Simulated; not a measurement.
## Compounds of Br: energies of formation from the elements

All-electron LAPW under r²SCAN, scalar-relativistic, energies extrapolated to zero smearing, at cells relaxed on PAW files: RbBr (Fm-3m), a = 6.92 Å, b = 6.92 Å, c = 6.92 Å, α = 90.00°, β = 90.00°, γ = 90.00°; LiBr (Fm-3m), a = 5.48 Å, b = 5.48 Å, c = 5.48 Å, α = 90.00°, β = 90.00°, γ = 90.00°; KBr (Fm-3m), a = 6.60 Å, b = 6.60 Å, c = 6.60 Å, α = 90.00°, β = 90.00°, γ = 90.00°; KBr (Pm-3m), a = 3.98 Å, b = 3.98 Å, c = 3.98 Å, α = 90.00°, β = 90.00°, γ = 90.00°.

The elements are taken as Br solid Br2, K bcc, Li bcc, Rb bcc, by the same method, without zero-point or thermal terms. The functional lacks long-range dispersion, which matters for the layered or molecular reference states. The PAW files were made under PBE. The structures needn't be the ground states, and some are hypothetical. Spin–orbit coupling is left out, and cells without a listed moment are non-magnetic or ran without spin. k spacings are 0.16 to 0.3 Å⁻¹, smearing 0.02 to 0.05 eV.

```tsv
compound	ΔE LAPW (eV/atom)	PAW − LAPW (meV/atom)	V (Å³/atom)
RbBr (Fm-3m)	-1.988	-0.7	41.48
LiBr (Fm-3m)	?	0.4	20.56
KBr (Fm-3m)	-1.988	-0.1	36.01
KBr (Pm-3m)	?	-0.1	31.42
```

Problem. What belongs in the row "KBr (Pm-3m)", column "ΔE LAPW (eV/atom)"?

Solution. -1.935.

Problem. Give the missing entry: row "LiBr (Fm-3m)", column "ΔE LAPW (eV/atom)".

Solution. -1.736.

Timing: 11 timed runs behind this (inputs of 2 atoms) took 2.7 to 14 s of wall time each (median 7.9 s), on one thread of various AMD EPYC and Arm Neoverse processors. Launch command: `dft run input.yaml --threads 1 --pin off --max-ram 2048MiB --backend cpu --events-out ev --progress --plain --runs-dir out`. The hosts were shared, so the times are rough. The program was a development build.
